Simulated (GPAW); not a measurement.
Wanted: an ASE script for a GPAW 26.7.0 run.

- Task: relaxation of cell and atoms
- Functional: PBE
- Potentials or basis: GPAW PAW data sets (gpaw-data 1.2.1)
- Cutoff: 800 eV
- Basis: pw
- k mesh: 6 × 6 × 4
- Occupations: fermi-dirac, width 0.05 eV
- Spin: no spin polarisation
- Target pressure: 10 GPa
- Maxiter: 150
- Optimizer: BFGS
- Fmax: 0.02 eV/Å
- Max steps: 60
- Target pressure: 10 GPa
- Convergence: density=1e-05 forces=0.0001

The structure of CuO lies in POSCAR:

```
CuO
1.0
    3.1795331014      0.0000000000      0.0000000000
   -1.5897665507      2.7535564380      0.0000000000
    0.0000000000      0.0000000000      4.4314907300
Cu O
2 2
Direct
    0.0000000000      0.0000000000      0.0000000000
    0.0000000000      0.0000000000      0.5000000000
    0.3333333333      0.6666666667      0.2500000000
    0.6666666667      0.3333333333      0.7500000000
```

Measurements of this composition are mostly on another form, of space group No. 15.

The input as run:

run.py

```python
from ase.filters import FrechetCellFilter
from ase.io import read, write
from ase.optimize import BFGS
from ase.units import GPa
from gpaw import GPAW, PW

atoms = read('POSCAR')

calc = GPAW(mode=PW(800),
            xc='PBE',
            kpts={'size': (6, 6, 4), 'gamma': True},
            occupations={'name': 'fermi-dirac', 'width': 0.05},
            nbands=33,
            convergence={'density': 1e-05, 'forces': 0.0001},
            maxiter=150,
            txt='gpaw.txt')
atoms.calc = calc
opt = BFGS(FrechetCellFilter(atoms, scalar_pressure=10 * GPa), trajectory='relax.traj', logfile='-')
done = opt.run(fmax=0.02, steps=60)
calc.write('gs.gpw')
write('result.traj', atoms)
print('Converged:', done)
print('Cell:', atoms.cell.cellpar().round(4))
print('Volume:', round(atoms.get_volume(), 4))
print(atoms.get_scaled_positions().round(5))
```

Potentials or basis: GPAW PAW data sets (gpaw-data 1.2.1), pw.

The run is started by

```console
$ OMP_NUM_THREADS=1 python run.py
```

It gave:

```json
{
 "Relaxed volume": "9.27 Å³/atom",
 "Relaxed cell": "a = 2.904 Å, b = 2.904 Å, c = 5.074 Å, α = 90.00°, β = 90.00°, γ = 120.00°",
 "Space group after relaxing (to 0.05 Å)": "P6_3/mmc (No. 194)",
 "Energy change on relaxing (the enthalpy is what falls)": "-170.3 meV/atom",
 "Ionic steps": "8",
 "Pressure after relaxing": "9.9 GPa",
 "Band gap on the k mesh": "none (metal or under the smearing width)"
}
```

Caveat: the k mesh is coarse (spacing up to 0.38 Å⁻¹), so the values aren't converged; with this Cu data set, volumes or pressures lay over 1.5 % or 2 GPa off other programs in two to four cells of ten; the real-space grid changes only in steps as the cell moves; the run has no spin polarisation; semilocal functionals often make such compounds metallic where correlation or magnetic order opens a gap, which also shifts bond lengths.

Run time: 4.1 min on 1 thread of Arm Neoverse V1 (shared host), peak memory 0.32 GiB.
